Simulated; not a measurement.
## Ge, hcp: geometry optimisation

Theory: DFT, BLYP, plane waves (420 eV) with PAW, scalar-relativistic. The PAW files were generated under PBE, with cores re-solved for the functional.

k-point mesh 12×12×7, Fermi-Dirac smearing 0.1 eV, no spin polarisation. Cell and atoms relax.

Starting structure:

```yaml
crystal:
  lattice:
    - [3.0076538696, 0.0, 0.0]
    - [-1.5038269348, 2.6047046568, 0.0]
    - [0.0, 0.0, 4.911498769]
  atoms:
    - { symbol: Ge, position: [0.3333333333, 0.6666666667, 0.25] }
    - { symbol: Ge, position: [0.6666666667, 0.3333333333, 0.75] }
hamiltonian:
  xc: blyp
  pseudopotentials:
    kind: paw
    paw:
      Ge: "pseudopotentials/Ge.paw"
basis:
  ecutwfc: 420
  fft_grid_basis: typed
kpoints:
  mp_grid: { grid: [12, 12, 7], shift: [0, 0, 0] }
magnetization:
  spin_polarized: false
scf:
  occupations: { method: fermi_dirac, width: 0.1 }
relax:
  max_steps: 60
  f_tol: 0.01
  cell: {}
output:
  write_density: true
  write_potential: true
  elf: true
  volumetric_format: npy
```

Task: What cell does the relaxation end in?

Result: P6_3/mmc with a = 3.181 Å, c = 4.920 Å (c/a = 1.547); 21.56 Å³ per atom against 19.24 at the start (12.1 %).

Task: How much energy does the relaxation gain?

Result: 53.9 meV per atom.

Path of the relaxation (the plane waves are chosen anew near the end, which can shift the energy a little):

| step | E − E(final) (meV/atom) | V (Å³/atom) | P (GPa) | max force (eV/Å) |
| --- | --- | --- | --- | --- |
| 0 | 53.86 | 19.238 | 6.94 | 0.000 |
| 1 | 3.97 | 21.774 | -0.41 | 0.000 |
| 2 | 1.71 | 21.656 | -0.22 | 0.000 |
| 3 | 1.13 | 21.478 | 0.15 | 0.000 |
| 4 | 0.72 | 21.538 | 0.01 | 0.000 |
| 5 | 0.72 | 21.542 | 0.00 | 0.000 |
| 6 | 0.01 | 21.542 | 0.05 | 0.000 |
| 7 | 0.00 | 21.564 | 0.00 | 0.000 |
| 8 | 0.00 | 21.564 | 0.00 | 0.000 |

Run time: the BLYP relaxation behind this (2 atoms in its input) took 12 s of wall time on 2 threads of Arm Neoverse V2. The host was shared, so the time is rough. The program was a development build.
